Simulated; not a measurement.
**What a trial cell of CaScMo relaxes into**

These are results of DFT PBE, scalar-relativistic, plane waves, PAW, not measurements.

CaScMo was placed on the sites of a reported YClO cell (P4/nmm, No. 129), with Ca in place of Y, Sc in place of Cl, Mo in place of O, at a guessed volume.

Input of the last, converged step (default PAW datasets):

```yaml
crystal:
  lattice:
    - [4.1425149991, 0.0, 0.0]
    - [0.0, 4.1425149991, 0.0]
    - [0.0, 0.0, 8.626040965]
  atoms:
    - { symbol: Ca, position: [0.0, 0.5, 0.3480697682] }
    - { symbol: Ca, position: [0.5, 0.0, 0.6519302318] }
    - { symbol: Sc, position: [0.0, 0.5, 0.7810357216] }
    - { symbol: Sc, position: [0.5, 0.0, 0.2189642784] }
    - { symbol: Mo, position: [0.0, 0.0, 0.0] }
    - { symbol: Mo, position: [0.5, 0.5, 0.0] }
basis:
  ecutwfc: 420
kpoints:
  mp_grid: { grid: [10, 10, 6] }
hamiltonian:
  xc: pbe
scf:
  occupations: { method: gaussian, width: 0.1 }
output:
  forces: true
  stress: true
  eigenvalues: true
relax:
  adjacent_minimum: "off"
  f_tol: 0.01
  max_steps: 80
  cell: { stress_tol: 0.05 }
```

Launched as:

```bash
dft run input.yaml --threads 1 --pin off --max-ram 2560MiB --backend cpu --events-out ev --progress --plain --runs-dir out
```

It took 3.4 min on 1 thread of Arm Neoverse V2 (shared host), peak memory 0.66 GiB.

End of the output:

```
SCF converged after 6 iterations
Free energy (F): -17814.507879 eV
Harris-Foulkes:  -17814.507879 eV  (|F-HF|=0.00e0)
Internal energy: -17814.476958 eV  (E = F + TS)
E sigma→0 (E₀):  -17814.492418 eV
Entropy (-TS):   -0.030921 eV (-5.153 meV/atom)
Fermi energy:    10.413201 eV
--- Per-component energies (eV) ---
  E_band       = -927.727786
  E_kinetic    = 1959.027888
  E_local      = -6906.616293  (includes V_loc(G=0)·N_el)
  E_nonlocal   = 586.456420
  E_hartree    = 2570.135354
  E_xc         = -847.012662
  E_vxc        = -1054.555590  (∫ρ·V_xc dr)
  E_paw        = -10032.323277  (= ΣΔE_a)
  E_vpaw       = -652.310956  (= ΣTr[D̂ρ^β])
  E_aug_tail   = 0.000087  (compensation charges beyond the density's cutoff)
  E_ewald      = -5144.144474
  E_smearing   = -0.030921  (= −TS)
  E_closure    =  0.000000  (closes the sum)
  Σ components = -17814.507879   (vs F -17814.507879, Δ=0.00e0)
--- Forces (eV/Å), atoms counted from 1 ---
  atom   1  Ca     0.00000000     0.00000000     0.00108399
  atom   2  Ca     0.00000000     0.00000000    -0.00108399
  atom   3  Sc     0.00000000     0.00000000     0.00428097
  atom   4  Sc     0.00000000     0.00000000    -0.00428097
  atom   5  Mo     0.00000000     0.00000000     0.00000000
  atom   6  Mo     0.00000000     0.00000000     0.00000000
  max |Σ_I F_I| component: 2.08e-17 eV/Å
--- Stress (GPa, compression-positive) ---
       -0.026876       0.000000       0.000000
        0.000000      -0.026876       0.000000
        0.000000       0.000000      -0.022822
  P = ⅓ Tr σ = -0.0255 GPa (-0.255 kbar)
--- Relaxed structure (5 steps of the walk, 5 accepted, 1 SCFs on fresh bases) ---
  F+E_penalty+E_count = -17814.50787864 eV   max|allowed force component| = 4.281e-3 eV/Å   (the final SCF, on the basis selected at the relaxed cell)
  cell:  # Å, volume = 147.2120 Å³
    - [4.148263, 0.000000, 0.0]
    - [0.000000, 4.148263, 0.0]
    - [0.0, 0.0, 8.554818]
  atoms:
    - { symbol: Ca, position: [0.000000, 0.500000, 0.345032] }
    - { symbol: Ca, position: [0.500000, 0.000000, 0.654968] }
    - { symbol: Sc, position: [0.000000, 0.500000, 0.780364] }
    - { symbol: Sc, position: [0.500000, 0.000000, 0.219636] }
    - { symbol: Mo, position: [0.000000, 0.000000, 0.000000] }
    - { symbol: Mo, position: [0.500000, 0.500000, 0.000000] }
```

Absolute energies hang on the potentials; compare differences alone.

The result has space group P4/nmm (No. 129). Ca has 4 Sc at 3.12 Å (next Mo at 3.61 Å); around Sc lie 4 Mo at 2.80 Å and 4 Ca at 3.12 Å (next Ca at 3.72 Å); around Mo lie 4 Sc at 2.80 Å and 4 Mo at 2.93 Å.

Against the elements it lies at 0.48 eV/atom. The zero of energy is the elements' standard structures at the same level; no fitted shifts are applied.

The k mesh leaves about 4 meV/atom of noise in metals.

Symmetry constrained the relaxation, so the result can be a saddle point.